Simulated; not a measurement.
Two states of EuGa2

```
Ga Eu
1.0
     8.79183    0.00000    0.00000
    -2.19796    3.80698    0.00000
     0.00000    0.00000    4.49988
Ga Eu
4 2
Direct
  0.16665 0.66670 0.50000
  0.66665 0.66670 0.50000
  0.33330 0.33330 0.50000
  0.83330 0.33330 0.50000
  0.00000 0.00000 0.00000
  0.50000 0.00000 0.00000
```

The numbers come from plane-wave PAW DFT: PBE, with U_eff = 6.03 eV on Eu f (all-electron-ortho-atomic projectors), 420 eV, 3×6×5 Γ-centred k points, fermi-dirac occupations (width 0.1 eV). Nothing was relaxed.

State A: Eu5 up, Eu6 up (collinear spin). State B: Eu5 up, Eu6 down (collinear spin).

Question: Which state is lower, and how do they differ?

Answer: State A is lower by 2.4 meV an atom at zero smearing; in free energy at this smearing B lies +1.8 meV an atom from A. So small a gap isn't resolved on this mesh where a state is a metal.

```tsv
state	free energy (meV/atom)	largest moment in a small sphere (μB)	net moment (μB/cell)	gap on mesh (eV)	pressure (GPa)	largest force (eV/Å)
A	0.0	6.98	14.62	metal	-0.2	0.00
B	1.8	6.96	0.00	metal	-0.2	0.00
```

Origin: a known structure type with other elements, at an estimated volume, so it need not be a known compound.

Time and hardware: of two timed runs behind this (inputs of 6 atoms), the shorter took 66 s of wall time and the longer 1.7 min, on one thread (processor not recorded). The program was a development build.
